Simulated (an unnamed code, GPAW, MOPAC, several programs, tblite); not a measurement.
# What each method gives for SiS2 (1T monolayer)

A free-standing 1T monolayer of SiS2, relaxed with r2SCAN in the unnamed code, was computed with several methods. In-plane lattice: a = 3.288 Å, b = 3.288 Å, γ = 120.0°; thickness between the outer nuclei 2.62 Å. Around Si lie 6 S at 2.31 Å; around S lie 3 Si at 2.31 Å. Note: simulated data, non-magnetic, for a generated structure that need not be the stable one.

```xyz
3
Lattice="3.2882 0.0000 0.0000 -1.6441 2.8477 0.0000 0.0000 0.0000 28.9831" Properties=species:S:1:pos:R:3 pbc="T T F"
Si    0.0000    0.0000    9.0000
S     0.0000    1.8984   10.3112
S     1.6441    0.9492    7.6888
```
Periodic in the plane only; c spans the vacuum.

Gaps and times are for a single point on this cell. Times are rough, from shared hosts (Arm Neoverse V2), and each method has its own mesh and cell size. PM6 (MOPAC), PM7 (MOPAC), GFN1-xTB (tblite), GFN2-xTB (tblite) treat a cluster of cells at its zone centre, which samples few k points: where these miss a band edge, the gap comes out too large for that reason alone. Gaps from k meshes are read at a limited set of points (mesh, symmetry points, PBE's band edges), so each method's own least gap may be somewhat smaller. xTB and the PM methods were fitted mostly to molecules, and can miss a solid's gap by electronvolts. Minimal bases can be far off for gaps. GLLB-SC's gap includes the derivative discontinuity. d marks a direct gap, i an indirect one (no mark: not told apart), a dash a value that wasn't computed or didn't pass its checks.

```
                              method              kind  gap (eV)  atoms computed  processor time
                   GFN1-xTB (tblite)     tight binding      4.96              27
                   GFN2-xTB (tblite)     tight binding      3.33              27
light PBE (260 eV and a coarse mesh)  light plane-wave    1.43 i               3           1.5 s
                         PM6 (MOPAC)    semi-empirical      6.03              27
                         PM7 (MOPAC)    semi-empirical      5.57              27
              PBE/single zeta (GPAW)       small basis    2.05 i               3
                                 PBE         semilocal    1.43 i               3           5.3 s
                              r2SCAN         semilocal    1.80 i               3            15 s
                      GLLB-SC (GPAW)   model potential      2.67               3
```

Against r2SCAN (1.80 eV) and with closed or daggered gaps left aside, the nearest gap at the points sampled is that of PBE/single zeta (GPAW) (+0.25 eV) and the farthest that of PM6 (MOPAC) (+4.23 eV). r2SCAN is only a yardstick of convenience: semilocal gaps usually lie below measured ones, which GLLB-SC and hybrids aim to mend.
